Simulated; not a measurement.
# Equation of state of chromium, dhcp

Level of theory: DFT, PBE, plane waves (420 eV) with PAW, scalar-relativistic.

The cell is scaled uniformly from the relaxed one, with fractional coordinates and shape fixed. Energies are extrapolated to zero smearing, pressures are those at the given smearing. Magnetic state: spin not included.

| V (Å³/atom) | E − E₀ (meV/atom) | P (GPa) |
| --- | --- | --- |
| 10.482 | 153.4 | 39.20 |
| 10.958 | 62.3 | 23.37 |
| 11.435 | 13.8 | 10.49 |
| 11.911 | 0.0 | 0.02 |
| 12.388 | 14.3 | -8.50 |
| 12.864 | 51.6 | -15.42 |
| 13.341 | 107.4 | -21.01 |

Q: Fit a third-order Birch-Murnaghan equation.

A: V₀ = 11.89 Å³/atom, B₀ = 237 GPa, B₀′ = 4.1.

Run times: 7 timed runs behind this (PBE equation of state; inputs of 4 atoms) took 6.3 to 13 s of wall time each (median 11 s), on one thread (processor not recorded). The program was a development build.
